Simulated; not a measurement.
The following input was run with an electronic-structure code.

```yaml
crystal:
  lattice:
    - [6.8642509487, 0.0, 0.0]
    - [-3.4321254744, 5.9446156995, 0.0]
    - [0.0, 0.0, 32.0]
  atoms:
    - { symbol: "Y", position: [0.3333333333, 0.6666666667, 0.5] }
    - { symbol: "Y", position: [0.6666666667, 0.3333333333, 0.5] }
    - { symbol: Cl, position: [0.3657094505, 0.0, 0.5465965434] }
    - { symbol: Cl, position: [0.0, 0.3657094505, 0.5465965434] }
    - { symbol: Cl, position: [0.6342905495, 0.6342905495, 0.5465965434] }
    - { symbol: Cl, position: [0.6342905495, 0.0, 0.4534034566] }
    - { symbol: Cl, position: [0.0, 0.6342905495, 0.4534034566] }
    - { symbol: Cl, position: [0.3657094505, 0.3657094505, 0.4534034566] }
  periodic: [true, true, false]
basis:
  ecutwfc: 420
kpoints:
  mp_grid: { grid: [6, 6, 1] }
hamiltonian:
  xc: pbe
  dispersion: d3bj
scf:
  occupations: { method: gaussian, width: 0.02 }
output:
  forces: true
  stress: true
  eigenvalues: true
  write_density: true
  write_potential: true
  elf: true
  volumetric_format: npy
relax:
  adjacent_minimum: "off"
  f_tol: 0.005
  max_steps: 80
  cell: { stress_2d_tol: 0.02 }
```

Command:
```bash
dft run input.yaml --threads 2 --pin off --max-ram 6144MiB --backend cpu --events-out ev --progress --plain --runs-dir out
```

Computed with an electronic-structure code, DFT PBE+D3(BJ), scalar-relativistic, plane waves, PAW.

From the run's log, abridged (final results; tables in files aren't shown):

```
SCF 4 converged in 7 iterations: F = -14193.865186 eV  dr2 = 2.28e-12
WARN: The output density's exchange-correlation potential varies sharply where the density is thin. Do not read a vacuum level from v_tot or v_xc, or from such a field of the output density. On a cell that repeats whose density bears no net charge and no dipole along the vacuum's axis use v_es (v_loc + v_h of the components); under efield.dipole_correction with no amplitude use v_es + v_field, which holds any external_charges[].barrier, or the levels of the report's work_function block, which leave it out; under a non-zero efield.amplitude the vacuum is tilted and has no level; on a cell that repeats and bears such a dipole with no correction it is tilted too, and efield.dipole_correction wi ...
SCF converged after 7 iterations
Free energy (F): -14193.865186 eV
Harris-Foulkes:  -14193.865186 eV  (|F-HF|=5.64e-11)
Internal energy: -14193.865186 eV  (E = F + TS)
E sigma→0 (E₀):  -14193.865186 eV
Fermi energy:    -5.845366 eV
--- Per-component energies (eV) ---
  E_band       = -1122.229119
  E_kinetic    = 1575.120917
  E_local      = -62366.273238  (includes V_loc(G=0)·N_el)
  E_nonlocal   = 269.429457
  E_hartree    = 30309.218342
  E_xc         = -990.910910
  E_vxc        = -1131.894814  (∫ρ·V_xc dr)
  E_paw        = -9606.057382  (= ΣΔE_a)
  E_vpaw       = -87.048580  (= ΣTr[D̂ρ^β])
  E_aug_tail   = 0.000547  (compensation charges beyond the density's cutoff)
  E_ewald      = 26616.654938
  E_disp       = -1.047857  (pairwise vdW)
  E_smearing   =  0.000000  (= −TS)
--- Forces (eV/Å), atoms counted from 1 ---
  atom   1  Y      0.00000000     0.00000000     0.00000000
  atom   2  Y      0.00000000     0.00000000     0.00000000
  atom   3  Cl     0.00066749     0.00000000    -0.00079980
  atom   4  Cl    -0.00033375     0.00057807    -0.00079980
  atom   5  Cl    -0.00033375    -0.00057807    -0.00079980
  atom   6  Cl    -0.00066749     0.00000000     0.00079980
  atom   7  Cl     0.00033375    -0.00057807     0.00079980
  atom   8  Cl     0.00033375     0.00057807     0.00079980
--- 2D stress c σ (N/m, compression-positive) ---
       -0.014181       0.000000       0.000000
        0.000000      -0.014181       0.000000
        0.000000       0.000000       0.000000
  P = ½ c Tr σ = -0.0142 N/m
--- Band table (eV; the first three rows and the last of 7) ---
  k-point 0: bands = ["-48.6899", "-48.6784", "-28.8089", "-28.8089", "-28.7711", "-28.6895", "-28.6644", "-28.6644", "-21.1615", "-20.7771", "-20.7771", "-20.6580", "-20.6580", "-20.6430", "-10.3876", "-10.2159", "-9.7982", "-9.7982", "-9.7961", "-9.7961", "-9.7010", "-9.7010", "-9.4014", "-9.0790", "-9.0790", "-9.0481", "-8.6108", "-8.5395", "-8.4284", "-8.4284", "-8.4155", "-8.4155", "-2.8636", "-2.7732", "-2.7732", "-2.6835", "-2.5823", "-2.5823", "-1.6205", "-0.7393"]
  k-point 1: bands = ["-48.6892", "-48.6791", "-28.8134", "-28.8023", "-28.7657", "-28.6954", "-28.6715", "-28.6593", "-21.1306", "-20.7913", "-20.7796", "-20.6783", "-20.6762", "-20.6198", "-10.4037", "-10.1996", "-9.8907", "-9.8717", "-9.7433", "-9.7027", "-9.6611", "-9.6471", "-9.5205", "-9.1159", "-8.9361", "-8.9163", "-8.6287", "-8.5652", "-8.5642", "-8.4574", "-8.4326", "-8.3973", "-3.0079", "-2.9598", "-2.8117", "-2.5860", "-2.4785", "-2.4126", "-1.4125", "-1.0198"]
  k-point 2: bands = ["-48.6875", "-48.6808", "-28.8210", "-28.7865", "-28.7539", "-28.7074", "-28.6884", "-28.6513", "-21.0508", "-20.8338", "-20.7917", "-20.7168", "-20.6795", "-20.6058", "-10.4119", "-10.1747", "-9.9286", "-9.9218", "-9.8254", "-9.6731", "-9.6467", "-9.4998", "-9.4230", "-9.1343", "-8.9155", "-8.8122", "-8.7455", "-8.7141", "-8.5940", "-8.4911", "-8.3866", "-8.3663", "-3.2347", "-3.1028", "-2.8695", "-2.6085", "-2.2958", "-2.1734", "-1.1386", "-1.0295"]
  k-point 6: bands = ["-48.6842", "-48.6842", "-28.8300", "-28.7487", "-28.7487", "-28.7197", "-28.7197", "-28.6426", "-20.9126", "-20.9126", "-20.8574", "-20.6875", "-20.6875", "-20.6228", "-10.2342", "-10.2342", "-9.9582", "-9.9156", "-9.9156", "-9.8198", "-9.5472", "-9.5472", "-9.4556", "-9.0117", "-8.8707", "-8.7535", "-8.7535", "-8.6513", "-8.6513", "-8.4958", "-8.4190", "-8.4190", "-3.3090", "-3.3090", "-2.9802", "-2.4018", "-2.1919", "-2.1919", "-1.0309", "-0.9216"]
--- Relaxed structure (3 steps of the walk, 3 accepted, 1 SCFs on fresh bases) ---
  F+E_penalty+E_count = -14193.86518625 eV   max|allowed force component| = 7.998e-4 eV/Å   (the final SCF, on the basis selected at the relaxed cell)
  cell:  # Å, volume = 1304.0085 Å³
    - [6.85961768, 0.0, 0.0]
    - [-3.42980884, 5.94060317, 0.0]
    - [0.0, 0.0, 32.0]
  atoms:
    - { symbol: Y, position: [0.33333333, 0.66666666, 0.5] }
    - { symbol: Y, position: [0.66666666, 0.33333333, 0.5] }
    - { symbol: Cl, position: [0.36380483, 0.0, 0.54643468] }
    - { symbol: Cl, position: [0.0, 0.36380483, 0.54643468] }
    - { symbol: Cl, position: [0.63619516, 0.63619516, 0.54643468] }
    - { symbol: Cl, position: [0.63619516, 0.0, 0.45356531] }
    - { symbol: Cl, position: [0.0, 0.63619516, 0.45356531] }
    - { symbol: Cl, position: [0.36380483, 0.36380483, 0.45356531] }
```

The relaxation met its thresholds.

A run of the PBE+D3(BJ) cell relaxation behind this (8 atoms in its input) took 38 s on 2 threads (processor not recorded). The program was a development build.
